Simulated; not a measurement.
Computed with DFT PBE, scalar-relativistic, plane waves, PAW. All cells share a 420 eV cutoff and Γ-centred k meshes spaced at most about 0.3 Å⁻¹ (2π included). No spin polarisation.

All energies are static (0 K, no zero-point motion).

Two forms of HfBrF3 were relaxed alike.

1.

```yaml
crystal:
  lattice:
    - [3.84505, 0.00000, 0.00000]
    - [0.00000, 3.84505, 0.00000]
    - [0.00000, 0.00000, 5.54811]
  atoms:
    - { symbol: Hf, position: [0.50000, 0.50000, 0.63979] }
    - { symbol: Br, position: [0.00000, 0.00000, 0.87022] }
    - { symbol: F, position: [0.50000, 0.50000, 0.98657] }
    - { symbol: F, position: [0.50000, 0.00000, 0.46391] }
    - { symbol: F, position: [0.00000, 0.50000, 0.46391] }
```

2.

```yaml
crystal:
  lattice:
    - [2.87723, -3.09780, 0.00000]
    - [2.87723, 3.09780, 0.00000]
    - [0.00000, 0.00000, 4.21619]
  atoms:
    - { symbol: Hf, position: [0.00000, 0.00000, 0.00000] }
    - { symbol: Br, position: [0.50000, 0.50000, 0.50000] }
    - { symbol: F, position: [0.00000, 0.00000, 0.50000] }
    - { symbol: F, position: [0.00000, 0.50000, 0.00000] }
    - { symbol: F, position: [0.50000, 0.00000, 0.00000] }
```

Question: Which is lower in energy, and by how much?

Answer: Cell 1 is lower, by 170 meV/atom. Cell 1 has space group P4mm (No. 99), 16.4 Å³/atom and a gap of 3.06 eV on its mesh; cell 2 has space group Cmmm (No. 65), 15.0 Å³/atom and a gap of 0.68 eV. Counting Br or F atoms around Hf (for each partner element, those within 1.25 times its shortest distance or 1.15 times the sum of covalent radii, where it is the nearest in units of that sum or under 1.3; a plus sign parts groups by distance over the sum of covalent radii), cell 1 has Hf 9 and cell 2 has Hf 6+8. In cell 1, Hf is surrounded by 1 F at 1.92 Å, 4 F at 2.16 Å and 4 Br at 3.00 Å; around Br lie 4 F at 2.79 Å, 4 F at 2.96 Å and 4 Hf at 3.00 Å; F on a site of symmetry 4mm has 1 Hf at 1.92 Å and 4 Br at 2.79 Å; 1 more site not described. In cell 2, around Hf lie 6 F at 2.11 Å and 8 Br at 3.57–3.75 Å; Br is surrounded by 12 F at 2.88–3.10 Å (long against covalent radii, as for large ions); F on a site of symmetry mmm has 2 Hf at 2.11 Å, 2 Br at 2.88 Å, 8 F at 2.99 Å and 2 Br at 3.10 Å; 1 more site not described. Both come from invented guesses. The lowest form computed isn't among them: it has space group R3m (No. 160), 14.7 Å³/atom and lies 8 meV/atom below the best shown.

No dispersion correction is applied, so the spacing and binding between layers, chains or molecules are poorly described (P4mm), and this can change margins and order among such cells. Spin–orbit coupling, which can matter for Hf, is left out. Kohn–Sham gaps at this level usually fall short of measured ones. Cells relaxed within their symmetry can be saddle points. Some types were kept out of the candidates beforehand, so the set may lack a known form.
